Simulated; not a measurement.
# NbTe2 (P-3m1): further runs, part 2 of 2

Earlier steps stand in the parts before.

## 3. Single point, PBEsol, non-collinear spin, random start

Input file input.yaml:

```yaml
crystal:
  lattice:
    - [4.06289931, 0.0, 0.0]
    - [-2.03144965, 3.51857401, 0.0]
    - [0.0, 0.0, 6.55429983]
  atoms:
    - { symbol: Nb, position: [0.0, 0.0, 0.0], spin: 0.15, spin_axis: [0.031, -0.054, -0.137] }
    - { symbol: Te, position: [0.3333333333, 0.6666666667, 0.252] }
    - { symbol: Te, position: [0.6666666667, 0.3333333333, 0.748] }
hamiltonian:
  xc: pbesol
  pseudopotentials: { kind: paw }
magnetization:
  noncollinear: true
  spin_orbit: false
kpoints:
  mp_grid: { grid: [5, 5, 3] }
scf:
  occupations: { method: gaussian, width: 0.05 }
output:
  forces: true
  stress: true
  eigenvalues: true
```

Potentials or basis: built-in PAW.

Launch:

```sh
$ dft run input.yaml --threads 2 --pin off --max-ram 5632MiB --backend cpu --events-out ev --progress --plain --runs-dir out
```

What it wrote:

```text
Warning: RAYON_NUM_THREADS=2 ignored (pool sized by the plan → 2); use --threads N
Engine: dft, aarch64-unknown-linux-gnu
Pseudopotentials: kind: paw
Pseudopotential: Nb, paw, valence charge 13, recommended cutoff 420 eV (normal), Nb.paw
Pseudopotential: Te, paw, valence charge 16, recommended cutoff 420 eV (normal), Te.paw
Functional definition: PBEsol
  exchange = pbesol_x
  correlation = pbesol_c
this run first makes a single point of its starting geometry on two collinear spin channels, or without spin where it has no moments, for its own SCFs to start from. `scf.lower_state_search: off` leaves that single point out
Crystal: 3 atoms, lattice volume = 93.698 Å³
Basis set: ecut = 420 eV, 1809 PW (Γ), exchange–correlation on 60×60×90 points (8 copies of the dense FFT grid, shifted against one another)
Bands: 28, of which v1, the nominal top of the filled ones, is band 23 counted from 1 (22 counted from 0)
Symmetry: 12 space group operations
Space group: P-3m1 (ITA 164), of the structure as read, at distance tolerance 4.5e-5 Å
Magnetic group: BNS 164.85 (UNI 1315), of the structure as read, at distance tolerance 4.5e-5 Å
k-points: 12 of 75
Non-local potential: Nb, projectors of the file, l = 0: 3, l = 1: 2, l = 2: 2, l = 3: 1
Non-local potential: Te, projectors of the file, l = 0: 2, l = 1: 2, l = 2: 2, l = 3: 2
PAW form: soft (Blöchl's): semilocal exchange-correlation on the pseudo side does not see the compensation charge
PAW frozen core: Nb, regenerated for the run's functional, and the local potential with it (the file was generated under x = pbe(κ = 0.804, μ = 0.2195149727645171), c = pbe(β = 0.06672455060314922))
PAW frozen core: Te, regenerated for the run's functional, and the local potential with it (the file was generated under x = pbe(κ = 0.804, μ = 0.2195149727645171), c = pbe(β = 0.06672455060314922))
PAW one-centre angular grid: Nb, 590 points (default); XC on 64 Gauss nodes
PAW one-centre angular grid: Te, 590 points (default); XC on 64 Gauss nodes
[... 52 lines left out ...]
  E_band       = -694.218819
  E_kinetic    = 749.180496
  E_local      = -3804.955784  (includes V_loc(G=0)·N_el)
  E_nonlocal   = -493.655854
  E_hartree    = 2070.830444
  E_xc         = -417.912845
  E_vxc        = -416.514271  (∫ρ·V_xc dr)
  E_paw        = -12187.661359  (= ΣΔE_a)
  E_vpaw       = -869.934208  (= ΣTr[D̂ρ^β])
  E_aug_tail   = -0.000339  (compensation charges beyond the density's cutoff)
  E_ewald      = -4215.873486
  E_core_change = 0.938339  (= ΣΔE_core)
  E_smearing   = -0.003227  (= −TS)
  E_closure    = 0.000000  (closes the sum)
  Σ components = -18299.113615   (vs F -18299.113615, Δ=0.00e0)
--- Forces (eV/Å), atoms counted from 1 ---
  atom   1  Nb    -0.00000000     0.00000000     0.00000000
  atom   2  Te    -0.00000000     0.00000000     0.03610054
  atom   3  Te     0.00000000    -0.00000000    -0.03610054
  max |Σ_I F_I| component: 1.73e-18 eV/Å
--- Stress (GPa, compression-positive) ---
       -9.224857       0.000000      -0.000000
        0.000000      -9.224857       0.000000
       -0.000000       0.000000      -1.381846
  P = ⅓ Tr σ = -6.6105 GPa (-66.105 kbar)
--- Band table (eV; the first three rows and the last of 12) ---
  k-point 0: bands = ["-46.4659", "-46.4659", "-27.3394", "-27.3394", "-27.3394", "-27.3394", "-27.3360", "-27.3360", "-27.3360", "-27.3360", "-27.3196", "-27.3196", "-27.3196", "-27.3196", "-27.3176", "-27.3176", "-27.3176", "-27.3176", "-27.3081", "-27.3081", "-27.3073", "-27.3073", "-22.5514", "-22.5514", "-22.5514", "-22.5514", "-22.4253", "-22.4253", "-2.8316", "-2.8316", "-1.4386", "-1.4386", "4.3387", "4.3387", "6.3948", "6.3948", "6.3948", "6.3948", "8.9656", "8.9656", "8.9656", "8.9656", "9.3603", "9.3603", "9.3603", "9.3603", "9.4402", "9.4402", "9.4894", "9.4894", "12.2515", "12.2515", "12.2515", "12.2515"]
  k-point 1: bands = ["-46.4659", "-46.4659", "-27.3402", "-27.3402", "-27.3402", "-27.3402", "-27.3353", "-27.3353", "-27.3353", "-27.3353", "-27.3193", "-27.3193", "-27.3193", "-27.3193", "-27.3178", "-27.3178", "-27.3178", "-27.3178", "-27.3080", "-27.3080", "-27.3075", "-27.3075", "-22.5514", "-22.5514", "-22.5514", "-22.5514", "-22.4254", "-22.4254", "-2.6218", "-2.6218", "-1.7908", "-1.7908", "5.1815", "5.1815", "6.4317", "6.4317", "6.4317", "6.4317", "7.6695", "7.6695", "8.9524", "8.9524", "8.9524", "8.9524", "9.1860", "9.1860", "9.1860", "9.1860", "9.9354", "9.9354", "12.5834", "12.5834", "12.5834", "12.5834"]
  k-point 2: bands = ["-46.4652", "-46.4652", "-27.3386", "-27.3386", "-27.3383", "-27.3383", "-27.3367", "-27.3367", "-27.3348", "-27.3348", "-27.3202", "-27.3202", "-27.3200", "-27.3200", "-27.3175", "-27.3175", "-27.3170", "-27.3170", "-27.3074", "-27.3074", "-27.3067", "-27.3067", "-22.5695", "-22.5695", "-22.5551", "-22.5550", "-22.4199", "-22.4199", "-2.4956", "-2.4956", "-1.4045", "-1.4045", "4.8043", "4.8044", "5.9975", "5.9975", "6.5482", "6.5482", "7.0053", "7.0053", "8.0669", "8.0669", "8.7857", "8.7857", "9.1615", "9.1615", "9.9563", "9.9563", "10.0297", "10.0298", "11.9123", "11.9123", "12.2264", "12.2264"]
  k-point 11: bands = ["-46.4638", "-46.4638", "-27.3387", "-27.3387", "-27.3362", "-27.3362", "-27.3345", "-27.3345", "-27.3336", "-27.3336", "-27.3199", "-27.3199", "-27.3197", "-27.3197", "-27.3190", "-27.3190", "-27.3174", "-27.3174", "-27.3056", "-27.3056", "-27.3053", "-27.3053", "-22.5968", "-22.5968", "-22.5735", "-22.5735", "-22.4084", "-22.4084", "-1.5200", "-1.5200", "-1.3797", "-1.3797", "4.7520", "4.7520", "5.3572", "5.3572", "6.1642", "6.1643", "6.5480", "6.5480", "6.9726", "6.9726", "7.4166", "7.4166", "9.3572", "9.3572", "9.9063", "9.9063", "10.0482", "10.0482", "11.7142", "11.7142", "12.5436", "12.5436"]
```

Wall time 6.2 s (2 threads of Arm Neoverse V2, shared host); peak memory 0.49 GiB.

What came out:

| Property | Result |
| --- | --- |
| Free energy | -18299.1136 eV |
| Pressure | -6.6 GPa |
| Largest force | 0.036 eV/Å |
| Band gap on the k mesh | none (metal or under the smearing width) |
| Net moment | 0.00 μB per cell |
| Absolute moment | 0.00 μB per cell |

Forces in eV/Å, atoms in the order of the input:
```
Nb   0.000  0.000  0.000
Te   0.000  0.000  0.036
Te   0.000  0.000 -0.036
```

Moments on the atoms (μB; x, y, z):
```
Nb  0.00 0.00 0.00
Te  0.00 0.00 0.00
Te  0.00 0.00 0.00
```

Caveat: this functional lacks dispersion, which binds the layers, so the pressure and a relaxed spacing across them are unreliable; the PAW data sets come from PBE, with cores solved anew for the run's functional, which leaves a small shift of forces and pressure; the starting moments weren't kept. The run has no spin-orbit coupling, so splittings on Te are missing.

## 4. Single point, PBEsol, collinear spin, ferromagnetic start

input.yaml: that of step 3 with these lines changed.

```diff
@@ -6,3 +6,3 @@
   atoms:
-    - { symbol: Nb, position: [0.0, 0.0, 0.0], spin: 0.15, spin_axis: [0.031, -0.054, -0.137] }
+    - { symbol: Nb, position: [0.0, 0.0, 0.0], spin: 0.5 }
     - { symbol: Te, position: [0.3333333333, 0.6666666667, 0.252] }
@@ -13,4 +13,3 @@
 magnetization:
-  noncollinear: true
-  spin_orbit: false
+  spin_polarized: true
 kpoints:
```

Launch:

```sh
$ dft run input.yaml --threads 2 --pin off --max-ram 5632MiB --backend cpu --events-out ev --progress --plain --runs-dir out
```

Wall time 2.5 s (2 threads of Arm Neoverse V2, shared host); peak memory 0.37 GiB.

The run converged. Its results:

```yaml
Free_energy: -18299.1136 eV
Pressure: -6.6 GPa
Largest_force: 0.036 eV/Å
Band_gap_on_the_k_mesh: none (metal or under the smearing width)
Net_moment: 0.00 μB per cell
Absolute_moment: 0.00 μB per cell
```

Forces on the atoms (eV/Å):
```
Nb   0.000  0.000  0.000
Te   0.000  0.000  0.036
Te   0.000  0.000 -0.036
```

Stress tensor (GPa, compression positive):
```
-9.22  0.00  0.00
 0.00 -9.22  0.00
 0.00  0.00 -1.38
```

Levels at points of the mesh, in eV from the Fermi level:
Spin up:
```tsv
k point	band 21	band 22	band 23	band 24	band 25	band 26
(0.00, 0.00, 0.00)	-0.24	0.16	0.16	0.24	0.29	3.05
```
Spin down:
```csv
k point,band 19,band 20,band 21,band 22,band 23,band 24,band 25,band 26,band 27,band 28
"(0.00, 0.00, 0.00)",-2.81,-0.24,-0.24,0.16,0.16,0.24,0.29,3.05,3.05,4.09
```

Caveat: this functional lacks dispersion, which binds the layers, so the pressure and a relaxed spacing across them are unreliable; the PAW data sets come from PBE, with cores solved anew for the run's functional, which leaves a small shift of forces and pressure; the starting moments weren't kept. The run has no spin-orbit coupling, so splittings on Te are missing.

## 5. Summary

| spin | gap on the mesh (eV) | pressure (GPa) | moment (μB) | largest force (eV/Å) |
| --- | --- | --- | --- | --- |
| collinear, random start | none | -6.6 | 0.00 | 0.04 |
| non-collinear, random start | none | -6.6 | 0.00 | 0.04 |
| collinear, ferromagnetic start | none | -6.6 | 0.00 | 0.04 |

Alike in all rows: task single point; level PBEsol; potentials or basis built-in PAW; cell as given; k mesh 5 × 5 × 3; cutoff (eV) 420; smearing gaussian 0.05 eV.

Every run on the cell as given and a fine mesh finds a metal.

Caveats: this functional lacks dispersion, which binds the layers, so the pressure and a relaxed spacing across them are unreliable; the PAW data sets come from PBE, with cores solved anew for the run's functional, which leaves a small shift of forces and pressure; the starting moments weren't kept.

Total energies depend on the potentials used, so only differences within one code and one set of settings carry meaning.
